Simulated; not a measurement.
Geometry optimisation: input, command and trajectory.

```yaml
crystal:
  lattice:
    - [3.5073582987, 0.0, 0.0]
    - [-1.7536791493, 3.0374613868, 0.0]
    - [0.0, 0.0, 3.7870147743]
  atoms:
    - { symbol: Nb, position: [0.0, 0.0, 0.0] }
    - { symbol: Cr, position: [0.3333333333, 0.6666666667, 0.5] }
    - { symbol: Cr, position: [0.6666666667, 0.3333333333, 0.5] }
basis:
  ecutwfc: 420
kpoints:
  mp_grid: { grid: [6, 6, 4] }
hamiltonian:
  xc: pbe
scf:
  occupations: { method: gaussian, width: 0.1 }
  lower_state_search: "off"
output:
  forces: true
  stress: true
  eigenvalues: true
relax:
  adjacent_minimum: "off"
  f_tol: 0.04
  max_steps: 70
  cell: { stress_tol: 0.4 }
```

```bash
dft run input.yaml --threads 1 --pin off --max-ram 2560MiB --backend cpu --events-out ev --progress --plain --runs-dir out
```

All numbers below come from DFT PBE, scalar-relativistic, plane waves, PAW.

Of 16 frames 10 are shown, positions in Å and forces in eV/Å; the SCF threshold varies from step to step. Steps run on the plane waves of an earlier cell, with a Pulay correction in the pressure. The basis is chosen afresh for the last frame, the zero of the energies, and at times for earlier ones too; energy and pressure step there, also at an unchanged geometry. Here that happened at step 11 (-19 meV/atom, 2.2 GPa); the frames before carry an error of that size.

```xyz
3
Lattice="3.5074 0.0000 0.0000 -1.7537 3.0375 0.0000 0.0000 0.0000 3.7870" Properties=species:S:1:pos:R:3:forces:R:3 pbc="T T T" step=1 free_energy_over_end_meV_per_atom=212.49 pressure_GPa=27.81
Nb    0.0000    0.0000    0.0000    0.0000    0.0000    0.0000
Cr    0.0000    2.0250    1.8935    0.0000    0.0000    0.0000
Cr    1.7537    1.0125    1.8935    0.0000    0.0000    0.0000
3
Lattice="3.6749 0.0000 0.0000 -1.8375 3.1826 0.0000 0.0000 0.0000 3.8766" Properties=species:S:1:pos:R:3:forces:R:3 pbc="T T T" step=3 free_energy_over_end_meV_per_atom=72.19 pressure_GPa=-0.03
Nb    0.0000    0.0000    0.0000    0.0000    0.0000    0.0000
Cr    0.0000    2.1217    1.9383    0.0000    0.0000    0.0000
Cr    1.8375    1.0609    1.9383    0.0000    0.0000    0.0000
3
Lattice="3.7213 0.0000 0.0000 -1.8607 3.2228 0.0000 0.0000 0.0000 3.7419" Properties=species:S:1:pos:R:3:forces:R:3 pbc="T T T" step=4 free_energy_over_end_meV_per_atom=63.32 pressure_GPa=0.91
Nb    0.0000    0.0000    0.0000    0.0000    0.0000    0.0000
Cr    0.0000    2.1485    1.8710    0.0000    0.0000    0.0000
Cr    1.8607    1.0743    1.8710    0.0000    0.0000    0.0000
3
Lattice="3.8656 0.0000 0.0000 -1.9328 3.3477 0.0000 0.0000 0.0000 3.4296" Properties=species:S:1:pos:R:3:forces:R:3 pbc="T T T" step=6 free_energy_over_end_meV_per_atom=44.41 pressure_GPa=-0.38
Nb    0.0000    0.0000    0.0000    0.0000    0.0000    0.0000
Cr    0.0000    2.2318    1.7148    0.0000    0.0000    0.0000
Cr    1.9328    1.1159    1.7148    0.0000    0.0000    0.0000
3
Lattice="4.0152 0.0000 0.0000 -2.0076 3.4772 0.0000 0.0000 0.0000 3.0640" Properties=species:S:1:pos:R:3:forces:R:3 pbc="T T T" step=8 free_energy_over_end_meV_per_atom=24.35 pressure_GPa=0.60
Nb    0.0000    0.0000    0.0000    0.0000    0.0000    0.0000
Cr    0.0000    2.3181    1.5320    0.0000    0.0000    0.0000
Cr    2.0076    1.1591    1.5320    0.0000    0.0000    0.0000
3
Lattice="4.0180 0.0000 0.0000 -2.0090 3.4797 0.0000 0.0000 0.0000 3.0777" Properties=species:S:1:pos:R:3:forces:R:3 pbc="T T T" step=9 free_energy_over_end_meV_per_atom=24.33 pressure_GPa=-0.51
Nb    0.0000    0.0000    0.0000    0.0000    0.0000    0.0000
Cr    0.0000    2.3198    1.5388    0.0000    0.0000    0.0000
Cr    2.0090    1.1599    1.5388    0.0000    0.0000    0.0000
3
Lattice="4.0132 0.0000 0.0000 -2.0066 3.4755 0.0000 0.0000 0.0000 3.0794" Properties=species:S:1:pos:R:3:forces:R:3 pbc="T T T" step=11 free_energy_over_end_meV_per_atom=5.23 pressure_GPa=2.16
Nb    0.0000    0.0000    0.0000    0.0000    0.0000    0.0000
Cr    0.0000    2.3170    1.5397    0.0000    0.0000    0.0000
Cr    2.0066    1.1585    1.5397    0.0000    0.0000    0.0000
3
Lattice="4.0683 0.0000 0.0000 -2.0341 3.5232 0.0000 0.0000 0.0000 3.0236" Properties=species:S:1:pos:R:3:forces:R:3 pbc="T T T" step=13 free_energy_over_end_meV_per_atom=0.50 pressure_GPa=-0.46
Nb    0.0000    0.0000    0.0000    0.0000    0.0000    0.0000
Cr    0.0000    2.3488    1.5118    0.0000    0.0000    0.0000
Cr    2.0341    1.1744    1.5118    0.0000    0.0000    0.0000
3
Lattice="4.0845 0.0000 0.0000 -2.0423 3.5373 0.0000 0.0000 0.0000 2.9856" Properties=species:S:1:pos:R:3:forces:R:3 pbc="T T T" step=14 free_energy_over_end_meV_per_atom=0.24 pressure_GPa=0.03
Nb    0.0000    0.0000    0.0000    0.0000    0.0000    0.0000
Cr    0.0000    2.3582    1.4928    0.0000    0.0000    0.0000
Cr    2.0423    1.1791    1.4928    0.0000    0.0000    0.0000
3
Lattice="4.0756 0.0000 0.0000 -2.0378 3.5296 0.0000 0.0000 0.0000 3.0023" Properties=species:S:1:pos:R:3:forces:R:3 pbc="T T T" step=16 free_energy_over_end_meV_per_atom=0.00 pressure_GPa=-0.01
Nb    0.0000    0.0000    0.0000    0.0000    0.0000    0.0000
Cr    0.0000    2.3531    1.5011    0.0000    0.0000    0.0000
Cr    2.0378    1.1765    1.5011    0.0000    0.0000    0.0000
```

The start puts this composition into another compound's structure type, which needn't suit it. At the end the space group is P6/mmm (tolerance 0.05 Å).

It took 26 s on 1 thread of Intel(R) Xeon(R) Platinum 8488C (Sapphire Rapids), with other jobs on the host, peak memory 0.38 GiB.

The k mesh is coarse. Spin polarisation was left out, and a magnetic state may lie lower.